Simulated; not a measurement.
**From the elastic tensor of TmAs to moduli and sound speeds**

All numbers below come from DFT PBE, scalar-relativistic, plane waves, PAW, and for the lanthanide a 4f-in-core norm-conserving potential. Settings: 690 eV plane-wave cutoff, Γ-centred 14×14×14 mesh, Gaussian smearing of 0.10 eV. No spin polarisation.

Space group Fm-3m (No. 225), cubic, a = 5.736 Å. Tm is surrounded by 6 As at 2.87 Å; around As lie 6 Tm at 2.87 Å.

The cell has the rock salt type, in a space group that the part of the Crystallography Open Database at hand lists for this formula; it was reached from a generator's guess. In a metal, frequencies and elastic constants depend on the k mesh and the smearing, soft modes and shear constants most.

Relaxed-ion constants (GPa, on the Cartesian axes of the calculation):
C11 = 193.1, C12 = 24.9, C13 = 24.9, C22 = 193.1, C23 = 24.9, C33 = 193.1, C44 = 43.2, C55 = 43.2, C66 = 43.2 GPa; the others vanish.

Density 8.582 g/cm³; 2 atoms in 47.19 Å³.

| Quantity | Value |
| --- | --- |
| Bulk modulus, Voigt / Reuss / Hill | 81.0 / 81.0 / 81.0 GPa |
| Shear modulus, Voigt / Reuss / Hill | 59.6 / 53.6 / 56.6 GPa |
| Young's modulus | 138 GPa |
| Poisson ratio | 0.216 |
| Pugh ratio B/G | 1.43 (under 1.75, the rule of thumb for brittle) |
| Universal anisotropy index | 0.55 |
| Longitudinal and transverse sound speeds | 4270 and 2568 m/s |
| Debye temperature from the mean sound speed | 295 K |

The lanthanide is trivalent by construction, without f bands, f moments or other valences.

Time and hardware: the PBE elastic-constant run behind this (2 atoms in its input) needed 3.6 min of wall time on one thread of Intel Xeon Platinum 8375C (Ice Lake), with a peak memory of 0.87 GiB. Launch command: `dft run input.yaml --threads 1 --pin off --max-ram 2816MiB --backend cpu --events-out ev --progress --plain --runs-dir out`. The host was shared, so the time is rough. The program was a development build.
